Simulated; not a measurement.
## Two states of KMnF₃

```
CELL_PARAMETERS angstrom
4.16792 0.00189 0.00118
0.00189 4.16681 0.00046
0.00118 0.00046 4.17348
ATOMIC_POSITIONS crystal
F 0.52699 0.01640 0.01506
F 0.98679 0.54648 0.98159
F 0.99756 0.96683 0.49553
K 0.51738 0.51677 0.49260
Mn 0.01583 0.98811 0.00558
```

The numbers come from plane-wave PAW DFT: r2SCAN, with U_eff = 1.82 eV on Mn d (all-electron-ortho-atomic projectors), 500 eV, 4×4×4 (shifted by 0.5, 0.5, 0.5 steps) k points, fermi-dirac occupations (width 0.1 eV). Nothing was relaxed.

State A: no moments (no spin polarisation). State B: Mn5 up (collinear spin).

**Question.** Compare the two self-consistent states.

**Answer.** State B is lower by 848.7 meV an atom at zero smearing; in free energy at this smearing B lies -838.1 meV an atom from A.

| state | free energy (meV/atom) | largest moment in a small sphere (μB) | net moment (μB/cell) | gap on mesh (eV) | pressure (GPa) | largest force (eV/Å) |
| --- | --- | --- | --- | --- | --- | --- |
| A | 838.1 | 0.00 | 0.00 | metal | -5.8 | 2.05 |
| B | 0.0 | 3.93 | 5.00 | 3.37 | 4.7 | 3.31 |

Origin: a strained cell with displaced atoms, so it need not be a known compound. Caveats: an odd or shifted mesh can miss the band edges, so this level's true gap may be smaller; atoms or cell far from equilibrium; odd electron count without spin polarisation, so a magnetic state may lie lower; the Fermi level lies in a narrow band between gaps, which spin or distortion may split; the k mesh is coarse if the cell is a metal.

Run times: of two timed runs behind this (inputs of 5 atoms), the shorter took 39 s of wall time and the longer 59 s, on one thread (processor not recorded). The program was a development build.
